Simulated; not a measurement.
The calculation used DFT PBE, scalar-relativistic, plane waves, PAW. Settings: cutoff 420 eV, Γ-centred meshes spaced at most about 0.3 Å⁻¹, and about 0.25 Å⁻¹ or finer for metals (2π included), Gaussian smearing. No spin polarisation.

All energies are static (0 K, no zero-point motion).

Question: Order these relaxed structures of Cd3TePb4 by energy, lowest first, with the energy over the lowest of them.
A. Space group P4/mmm (No. 123), tetragonal, a = 4.476 Å, c = 12.676 Å. Around Cd on a site of symmetry 4mm lie 6 Pb at 3.10–3.24 Å; around Cd on a site of symmetry 4/mmm lie 6 Pb at 3.15–3.16 Å; Te has 6 Pb at 3.16–3.19 Å; Pb on a site of symmetry 4mm has 5 Cd at 3.15–3.17 Å and 1 Te at 3.19 Å; 2 more sites not described.
B. Space group Fmm2 (No. 42), orthorhombic, a = 8.783 Å, b = 10.004 Å, c = 10.795 Å. Around Cd on a site of symmetry mm2 lie 2 Cd at 2.98 Å and 6 Pb at 3.19–3.33 Å; Cd on a site of symmetry m has 1 Cd at 2.98 Å, 1 Te at 3.02 Å, 2 Pb at 3.16 Å, 2 Pb at 3.43 Å, 1 Cd at 3.69 Å, 2 Pb at 3.70 Å, 1 Te at 3.94 Å, 1 Cd at 3.98 Å and 2 Pb at 3.98 Å; around Te lie 2 Cd at 3.02 Å, 4 Pb at 3.40 Å, 4 Pb at 3.74–3.88 Å and 2 Cd at 3.94 Å; Pb on a site of symmetry 2 is surrounded by 4 Cd at 3.33–3.43 Å, 2 Te at 3.40 Å, 4 Pb at 3.51–3.58 Å, 2 Cd at 3.98 Å and 2 Pb at 4.39 Å; 1 more site not described.

Answer: B (0 meV/atom), A (53 meV/atom). Counting Cd or Pb atoms around Te (for each partner element, those within 1.25 times its shortest distance or 1.15 times the sum of covalent radii, where it is the nearest in units of that sum or under 1.3): B has Te 10; A has Te 6. Origin: A, invented; B, invented, then shaken at random and relaxed again.

These runs have no spin–orbit coupling, which can matter for Pb and Te. Cells relaxed within their symmetry can be saddle points. Some candidate types were left out of the draw beforehand, so a known form may be missing.
